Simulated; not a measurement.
input.yaml

```yaml
crystal:
  lattice:
    - [4.4724306553, 0.0, 0.0]
    - [-2.2362153277, 3.8732385641, 0.0]
    - [0.0, 0.0, 2.5193022045]
  atoms:
    - { symbol: P, position: [0.0, 0.0, 0.0] }
    - { symbol: P, position: [0.3333333333, 0.6666666667, 0.5] }
    - { symbol: P, position: [0.6666666667, 0.3333333333, 0.5] }
hamiltonian:
  xc: revpbe
  pseudopotentials:
    kind: paw
    paw:
      P: "pseudopotentials/P.paw"
basis:
  ecutwfc: 420
  fft_grid_basis: typed
kpoints:
  mp_grid: { grid: [11, 11, 16], shift: [0, 0, 0] }
magnetization:
  spin_polarized: false
scf:
  occupations: { method: fermi_dirac, width: 0.1 }
```

Output

```
Engine: dft, aarch64-unknown-linux-gnu
Pseudopotentials: kind: paw
Pseudopotential: P, paw, valence charge 5, recommended cutoff 420 eV (normal) 
Functional definition: revPBE
  parameter kappa = 1.245
  parameter beta = 0.06672455060314922
  exchange = pbe_x(kappa = kappa, mu = beta*pi^2/3)
  correlation = pbe_c(beta = beta)
Crystal: 3 atoms, lattice volume = 43.641 Å³
Basis set: ecut = 420 eV, 879 PW (Γ)
Bands: 12, of which v1, the nominal top of the filled ones, is band 8 counted from 1 (7 counted from 0)
Symmetry: 24 space group operations
Space group: P6/mmm (ITA 191), of the structure as read, at distance tolerance 3.5e-5 Å
k-points: 144 of 1936
Non-local potential: P, projectors of the file, l = 0: 2, l = 1: 2, l = 2: 2
PAW form: soft (Blöchl's): semilocal exchange-correlation on the pseudo side does not see the compensation charge
PAW frozen core: P, regenerated for the run's functional, and the local potential with it (the file was generated under x = pbe(κ = 0.804, μ = 0.2195149727645171), c = pbe(β = 0.06672455060314922))
PAW one-centre angular grid: P, 110 points (default); XC on 64 Gauss nodes
Initial density: superposition of atomic densities (neutral atoms: chi_scale 0, normalization atom), corrected by the library's trained network
Initial wavefunctions: pseudopotential atomic-orbital guess
Functional: x = revpbe(κ = 1.245, μ = 0.2195149727645171), c = pbe(β = 0.06672455060314922)
SCF iter   1: F=—  HF=-2271.842798 eV  |F-HF|=—  |Δ(HF+E_count)|=         —  Δρ=3.73e-3  dr2=4.52e-3  ethr=1.77e-3  ⟨swp⟩=6.2  Hψ=26410  notcnv=0  defer=49
automatic band count: the SCF goes on with 16 bands, as 12 were too few: the levels above may hold too much charge
SCF iter   2: F=—  HF=-2271.842274 eV  |F-HF|=—  |Δ(HF+E_count)|=   5.24e-4  Δρ=2.25e-3  dr2=1.76e-3  ethr=3.01e-5  ⟨swp⟩=1.7  Hψ=3771  notcnv=0  defer=58
SCF iter   3: F=—  HF=-2271.842177 eV  |F-HF|=—  |Δ(HF+E_count)|=   9.66e-5  Δρ=2.17e-4  dr2=3.94e-5  ethr=1.17e-5  ⟨swp⟩=2.1  Hψ=3156  notcnv=0  defer=58
SCF iter   4: F=—  HF=-2271.842165 eV  |F-HF|=—  |Δ(HF+E_count)|=   1.22e-5  Δρ=3.69e-5  dr2=3.52e-7  ethr=2.63e-7  ⟨swp⟩=2.0  Hψ=2782  notcnv=0  defer=58
iter 5 did not close the SCF: its close was put off for the readings that it lacked (scf_convergence_deferred on its scf_iter line)
SCF iter   5: F=-2271.842165 eV  HF=-2271.842165 eV  |F-HF|=4.09e-8  |Δ(HF+E_count)|=   8.33e-8  Δρ=1.01e-5  dr2=6.13e-8  ethr=2.35e-9  ⟨swp⟩=2.3  Hψ=3237  notcnv=0  defer=58
SCF iter   6: F=-2271.842165 eV  HF=-2271.842165 eV  |F-HF|=1.07e-10  |Δ(HF+E_count)|=   1.19e-8  Δρ=1.07e-6  dr2=4.22e-10  ethr=4.09e-10  ⟨swp⟩=1.0  Hψ=5295  notcnv=0
SCF 1 converged in 6 iterations: F = -2271.842165 eV  dr2 = 4.22e-10
SCF converged after 6 iterations
Free energy (F): -2271.842165 eV
Harris-Foulkes:  -2271.842165 eV  (|F-HF|=1.07e-10)
Internal energy: -2271.787638 eV  (E = F + TS)
E sigma→0 (E₀):  -2271.814902 eV
Entropy (-TS):   -0.054527 eV (-18.176 meV/atom)
Fermi energy:    11.125959 eV
--- Per-component energies (eV) ---
  E_band       = 70.372710
  E_kinetic    = 208.251085
  E_local      = -52.697630  (includes V_loc(G=0)·N_el)
  E_nonlocal   = 98.724930
  E_hartree    = 9.569891
  E_xc         = -183.804933
  E_vxc        = -181.732941  (∫ρ·V_xc dr)
  E_paw        = -1714.163230  (= ΣΔE_a)
  E_vpaw       = -21.312522  (= ΣTr[D̂ρ^β])
  E_aug_tail   = 0.000010  (compensation charges beyond the density's cutoff)
  E_ewald      = -637.597469
  E_core_change = -0.070294  (= ΣΔE_core)
  E_smearing   = -0.054527  (= −TS)
  E_closure    = 0.000000  (closes the sum)
  Σ components = -2271.842165   (vs F -2271.842165, Δ=0.00e0)
```

The run behind this (3 atoms in its input) took 2.9 s on 2 threads of Arm Neoverse V1. The host was shared, so the time is rough. The program was a development build.
